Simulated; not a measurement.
This run works on a generated trial structure, not on a known crystal.

Input and command of a plane-wave DFT calculation:

```yaml
crystal:
  lattice:
    - [1.4294921735, 0.8253176912, 7.2207183822]
    - [-1.4294921735, 0.8253176912, 7.2207183822]
    - [0.0, -1.6506353824, 7.2207183822]
  atoms:
    - { symbol: Be, position: [0.2995419863, 0.2995419863, 0.2995419863] }
    - { symbol: Be, position: [0.7004580137, 0.7004580137, 0.7004580137] }
    - { symbol: W, position: [0.5, 0.5, 0.5] }
    - { symbol: "N", position: [0.0, 0.0, 0.0] }
    - { symbol: "N", position: [0.222228961, 0.222228961, 0.222228961] }
    - { symbol: "N", position: [0.777771039, 0.777771039, 0.777771039] }
basis:
  ecutwfc: 420
kpoints:
  mp_grid: { grid: [12, 12, 12] }
hamiltonian:
  xc: pbe
scf:
  occupations: { method: gaussian, width: 0.1 }
output:
  forces: true
  stress: true
  eigenvalues: true
relax:
  adjacent_minimum: "off"
  f_tol: 0.01
  max_steps: 30
  cell: { stress_tol: 0.1, fix: [volume] }
```

```bash
dft run input.yaml --threads 1 --pin off --max-ram 2560MiB --backend cpu --events-out ev --progress --plain --runs-dir out
```

Processor: Intel(R) Xeon(R) Processor @ 2.50GHz (Skylake/Cascade Lake), 1 thread, on a host shared with other jobs.

Task: Estimate time, memory and problem size.

Result: About 3.1 min, peak memory 0.51 GiB. It solves 23 bands at 189 k points (after reduction by symmetry) with about 997 plane waves, in 37 SCF iterations over 6 ionic steps.
